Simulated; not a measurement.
# NiS2: the cost of one run

Program: an electronic-structure code. Level of theory: reference: DFT, PBE, plane waves, PAW. These are calculated values, not measurements.

2 further runs of the same task are left out: 1 for a known fault of the program, 1 that didn't finish. Runs told in other sessions of the task aren't counted.

### 1 The system as given

Symmetry: R-3m, No. 166, trigonal system. Conventional cell: a = 3.310 Å, b = 3.310 Å, c = 15.934 Å, α = 90.00°, β = 90.00°, γ = 120.00°. Around Ni (site symmetry -3m) lie 6 S at 2.25 Å. S (site symmetry 3m) has 3 Ni at 2.25 Å in its first shell of neighbours.

Structure file:

```
Ni S
1.0
     1.65507    0.95555    5.31124
    -1.65507    0.95555    5.31124
     0.00000   -1.91110    5.31124
Ni S
1 2
Direct
  0.00000 0.00000 0.00000
  0.25937 0.25937 0.25937
  0.74063 0.74063 0.74063
```

### 2 Baseline

The input, input.yaml:

```yaml
crystal:
  lattice:
    - [1.6550653366, 0.9555524177, 5.3112369365]
    - [-1.6550653366, 0.9555524177, 5.3112369365]
    - [0.0, -1.9111048353, 5.3112369366]
  atoms:
    - { symbol: Ni, position: [0.0, 0.0, 0.0] }
    - { symbol: S, position: [0.2593667125, 0.2593667125, 0.2593667125] }
    - { symbol: S, position: [0.7406332875, 0.7406332875, 0.7406332875] }
kpoints:
  mp_grid: { grid: [6, 6, 6] }
hamiltonian:
  xc: pbe
scf:
  occupations: { method: fermi_dirac, width: 0.02 }
  n_extra_bands: 4
output:
  forces: true
  stress: true
  eigenvalues: true
```

Launch:

```sh
dft run input.yaml --threads 4 --pin off --max-ram 3686MiB --backend cpu --events-out ev --progress --plain --runs-dir out
```

**Question.** How long does this run take on 4 threads of Arm Neoverse N1, shared host, and how much memory does it need?

About 1.1 s, with a peak of 0.33 GiB.
